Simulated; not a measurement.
# Na3Bi: the cell at several levels of theory

The task here is to estimate one member of a computed series from the others.

Code: an electronic-structure code. PAW datasets, plane waves, zero pressure. Spin-unpolarised throughout. Whether this structure exists isn't addressed.

**The cell**

Space group Fm-3m (No. 225), cubic; a = 7.376 Å in the conventional setting, 25.08 Å³ an atom. Na has 4 Na at 3.19 Å and 4 Bi at 3.19 Å; Na has 8 Na at 3.19 Å; Bi has 8 Na at 3.19 Å.

The structure in full:

```
CELL_PARAMETERS angstrom
0.00000 3.68811 3.68811
3.68811 0.00000 3.68811
3.68811 3.68811 0.00000
ATOMIC_POSITIONS crystal
Na 0.25000 0.25000 0.25000
Na 0.75000 0.75000 0.75000
Na 0.50000 0.50000 0.50000
Bi 0.00000 0.00000 0.00000
```

Set-up of the first run:

The input, input.yaml:

```yaml
crystal:
  lattice:
    - [0.0, 3.6881077461, 3.6881077461]
    - [3.6881077461, 0.0, 3.6881077461]
    - [3.6881077461, 3.6881077461, 0.0]
  atoms:
    - { symbol: Na, position: [0.25, 0.25, 0.25] }
    - { symbol: Na, position: [0.75, 0.75, 0.75] }
    - { symbol: Na, position: [0.5, 0.5, 0.5] }
    - { symbol: Bi, position: [0.0, 0.0, 0.0] }
kpoints:
  mp_grid: { grid: [6, 6, 6] }
hamiltonian:
  xc: pbe
scf:
  occupations: { method: fermi_dirac, width: 0.02 }
relax:
  f_tol: 0.005
  cell: {}
output:
  write_density: true
  write_potential: true
  elf: true
  volumetric_format: npy
```

Started as:

```bash
dft run input.yaml --threads 2 --pin off --max-ram 2211MiB --backend cpu --events-out ev --progress --plain --runs-dir out
```

Steps of the session up to this table: Relaxing with PBE; Relaxation with r2SCAN; Relaxing with PBEsol; LDA: cell and atoms; HSE06: cell and atoms.

One table of the session follows, with a row left open; its other results are not shown here.

It belongs to the step «The cells side by side». 

```
 level  a (Å)  volume (Å³/atom)
   PBE  7.694            28.466
r2SCAN  7.604            27.477
PBEsol  7.599            27.422
   LDA  7.446            25.803
 HSE06      ?                 ?
```

**Question.** Estimate the row for HSE06.

**Answer.** a (Å): 7.622; volume (Å³/atom): 27.675. In the column «a (Å)» it lies between r2SCAN (7.604) and PBE (7.694).

In words: The first relaxation changed the volume by +13.5 % from the start. The volume runs from LDA (least) to PBE (most), a spread of 10.3 %, or 3.3 % in length if all axes shared it alike. The meshes differ: PBE 6×6×6, r2SCAN 6×6×6, PBEsol 6×6×6, LDA 6×6×6, HSE06 4×4×4.

Wall-clock times with 4 atoms in the input: PBEsol relaxation, 4.3 s; LDA relaxation, 5 s; PBE relaxation, 6.7 s; r2SCAN relaxation, 16 s; HSE06 relaxation, 74 s. They ran on 2 threads of Arm Neoverse V1. The times give a sense of scale, and aren't a controlled comparison. The hosts were shared, and the program was a development build.
